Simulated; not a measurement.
**Stability checks on a candidate for ZrTaN**

The cell was found from a structure generator's guess, not taken from experiment.

Theory: DFT PBE, scalar-relativistic, plane waves, PAW. Settings of the last relaxation (6-atom cell): 420 eV, 12×12×6 k points, Gaussian smearing of 0.10 eV, no spin polarisation.

```cif
data_structure
_symmetry_space_group_name_H-M 'P4/nmm:1'
_symmetry_Int_Tables_number 129
_cell_length_a 3.3403
_cell_length_b 3.3403
_cell_length_c 7.8515
_cell_angle_alpha 90.000
_cell_angle_beta 90.000
_cell_angle_gamma 90.000
_cell_volume 87.60
loop_
_atom_site_label
_atom_site_type_symbol
_atom_site_symmetry_multiplicity
_atom_site_Wyckoff_symbol
_atom_site_fract_x
_atom_site_fract_y
_atom_site_fract_z
_atom_site_occupancy
Zr1 Zr 2 c 0.00000 0.50000 0.64098 1
Ta1 Ta 2 c 0.50000 0.00000 0.91029 1
N1 N 2 c 0.00000 0.50000 0.35814 1
```

Energies over the elements count from the elements' standard structures at the same level (N₂ as a molecule), with no fitted energy shifts.

**Question.** These tests were run: energy against the elements; phonons on a 2×2×1 q mesh. What do they show?

**Answer.**

```tsv
test	result
energy against the elements	−1.13 eV/atom
phonons on a 2×2×1 q mesh	no imaginary mode on the mesh
```

It fails none of these tests. Other phases of the system weren't compared here, so this isn't yet thermodynamic stability.

Spin–orbit coupling, which can matter for Ta, is left out. The run for the phonons used a 12×12×6 k mesh and Fermi–Dirac smearing of 0.15 eV.

Wall times, where recorded: PBE single point (3 runs, 6 atoms), 3.9 to 16 s each; PBE cell relaxation (2 runs, 6 atoms), 48 s to 3 min each; PBE phonon run, 26 min. They ran on one thread of Arm Neoverse V1. Launch command: `dft run input.yaml --threads 1 --pin off --max-ram 2560MiB --backend cpu --events-out ev --progress --plain --runs-dir out`. Each time covers all that its run computed. The hosts were shared, so the times are rough. The program was a development build.
